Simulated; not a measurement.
Charge transition levels of an O vacancy in rutile TiO2

Supercell of 71 atoms (a = 9.183 Å, b = 9.183 Å, c = 8.817 Å, α = 90.00°, β = 90.00°, γ = 90.00°), the single k point (¼, ¼, ¼) without its symmetry partners, the program with PAW and plane waves, without spin–orbit coupling. Each charge state was relaxed with PBEsol; other functionals are single points on PBEsol atoms; where several starts ran, each row takes the lowest. The valence top and gap of the host come from its small cell on a dense mesh, with the band extrema sought between the mesh points, lined up by the mean potential. Energies hold the monopole and alignment terms (assumed dielectric constant 100) and put the Fermi level at the host's valence top.

PBEsol (host gap 1.87 eV):

| charge | energy less that of q = +2 (eV) | moment (μB) | nearest atoms to the placed atom or the middle of the vacant sites (Å) |
| --- | --- | --- | --- |
| +2 | 0.000 | 0.0 | Ti 2.24, Ti 2.24, Ti 2.27, O 2.45, O 2.70, O 2.70 |
| +1* | 1.918 | 1.0 | Ti 2.23, Ti 2.23, Ti 2.27, O 2.43, O 2.69, O 2.70 |
| 0* | 3.942 | 2.0 | Ti 2.22, Ti 2.23, Ti 2.27, O 2.43, O 2.69, O 2.69 |
| −1* | 6.053 | 3.0 | Ti 2.23, Ti 2.23, Ti 2.27, O 2.43, O 2.69, O 2.69 |

Task: Where do the PBEsol transition levels lie? A level (q/q′) is [E(q′) − E(q)]/(q − q′).

Result: Among the charges computed, from the valence top: (+2/+1) at 1.92 eV (with a starred state), above the gap; (+1/0) at 2.02 eV (with a starred state), above the gap; (0/−1) at 2.11 eV (with a starred state), above the gap.

r²SCAN (host gap 2.24 eV):

```
charge  energy less that of q = +2 (eV)  moment (μB)  nearest atoms to the placed atom or the middle of the vacant sites (Å)
    +2                            0.000  0 (no spin)                       Ti 2.24, Ti 2.24, Ti 2.27, O 2.45, O 2.69, O 2.69
    +1                            2.217          1.0                       Ti 2.23, Ti 2.23, Ti 2.27, O 2.43, O 2.69, O 2.70
    0*                            4.606          2.0                       Ti 2.22, Ti 2.23, Ti 2.27, O 2.43, O 2.69, O 2.69
```

Task: Where do the r²SCAN transition levels lie? A level (q/q′) is [E(q′) − E(q)]/(q − q′).

Result: Among the charges computed, from the valence top: (+2/+1) at 2.22 eV; (+1/0) at 2.39 eV (with a starred state), above the gap.

* the charge sits partly or wholly in a band of the host, so this cell can't place a level with this state, and a match or miss with it says little.

A level within a few tenths of an eV of an edge may be shallow, or near the edge only because that functional's gap is too small. A cell of this size at one k point can't place a shallow carrier.

Semilocal functionals tend to spread a hole or an electron that a hybrid traps.

By PBEsol the host's top filled band at this k point lies 0.16 eV below the valence top and its lowest empty band 0.14 eV above the conduction edge. By r²SCAN the host's top filled band at this k point lies 0.17 eV below the valence top and its lowest empty band 0.15 eV above the conduction edge. A charge in those bands shifts the levels by as much, and the point-charge term doesn't apply to it.

A level outside the gap means that one of its two charge states isn't stable for a Fermi level in the gap, in this cell.

Neither functional gives the vacancy a level clearly inside the gap. The one transition free of band-filled states, r²SCAN (+2/+1) at 2.22 eV, lies too close to the conduction edge to tell a shallow donor from a weakly bound state. In the +2 state the neighbouring Ti ions sit farther from the vacant site than a normal Ti–O bond length, as expected when cations lose the anion between them and no electrons remain there to hold them together. The added electrons barely alter this shell, which suggests that they enter Ti 3d conduction states rather than a vacancy-centred orbital.

Reduced rutile is well known to hold Ti³⁺ small polarons with states deep in the gap. Their absence here probably reflects delocalisation error in the PBEsol relaxation, which leaves r²SCAN without the local lattice distortion that would stabilise such a polaron. The results therefore don't rule out deep electron trapping at or near the vacancy.

Run times: 17 timed runs behind this (inputs of 2 to 72 atoms) needed 1.5 to 74 s of wall time each (median 16 s), on 4 to 8 threads of AMD EPYC 7R13 or Arm Neoverse V2 (where recorded), plus one NVIDIA GB300 or H100 GPU for 10 of the runs. Of these: PBEsol single point (5 runs, 2 to 72 atoms), 1.5 to 23 s each on 7 to 8 threads, plus one NVIDIA GB300 GPU for 2 of the runs; r2SCAN single point (8 runs, 2 to 72 atoms), 2.2 to 74 s each on 4 to 8 threads, plus one NVIDIA GB300 or H100 GPU for 4 of the runs; PBEsol relaxation (3 runs, 71 atoms), 14 to 32 s each on one NVIDIA GB300 GPU, with 8 threads. Launch command of the longest: `dft run in.yaml --threads 7 --pin off --max-ram 13300MiB --runs-dir r --events-out ev --progress --plain`. This isn't a like-for-like benchmark. Some machines were shared, so the times are rough. The program was a development build.
